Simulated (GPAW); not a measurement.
The system is CuO.

```xyz
2
Lattice="2.8363 0.0000 0.0000 -1.4182 2.4563 0.0000 0.0000 0.0000 2.7681" Properties=species:S:1:pos:R:3 pbc="T T T"
Cu    0.0000    0.0000    0.0000
O     1.4182    0.8188    1.3841
```

Measurements of this composition are mostly on another form, of space group No. 15.

Base run:

- Program: GPAW 26.7.0
- Functional: revPBE
- Potentials or basis: the program's PAW data sets (release 1.2.1) made for this functional
- Cutoff: 800 eV
- Basis: pw
- k mesh: 8 × 8 × 7
- Occupations: fermi-dirac, width 0.05 eV
- Spin: no spin polarisation

Its results: pressure 5.1 GPa.

**Question.** After a change of settings the same cell gave: pressure -15.4 GPa. Which change was it?
A. functional from revPBE to LDA
B. functional from revPBE to AM05; potentials or basis from the program's PAW data sets (release 1.2.1) made for this functional to PAW data sets generated in the run's folder for this functional
C. functional from revPBE to SCAN; potentials or basis from the program's PAW data sets (release 1.2.1) made for this functional to GPAW PAW data sets (gpaw-data 1.2.1)
D. functional from revPBE to PBEsol; potentials or basis from the program's PAW data sets (release 1.2.1) made for this functional to PAW data sets generated in the run's folder for this functional

**Answer.** A.

LDA binds more tightly than revPBE, so the same cell stands under less pressure.

Caveats: with this Cu data set, volumes or pressures lay over 1.5 % or 2 GPa off other programs in two to four cells of ten; an odd number of electrons without spin polarisation forces a metal; a magnetic or distorted state may lie lower; the run has no spin polarisation.

Runs at the PBE level aren't shown here.

Run times: 8 timed runs behind this (inputs of 2 atoms) took 39 to 93 s of wall time each (median 51 s), on one thread of Intel Xeon Platinum 8259CL (Skylake/Cascade Lake). For example: revPBE band structure, 42 s; LDA band structure, 42 s; PBEsol band structure, 51 s; AM05 band structure, 52 s; SCAN band structure, 93 s. This isn't a like-for-like benchmark. The hosts were shared, so the times are rough.
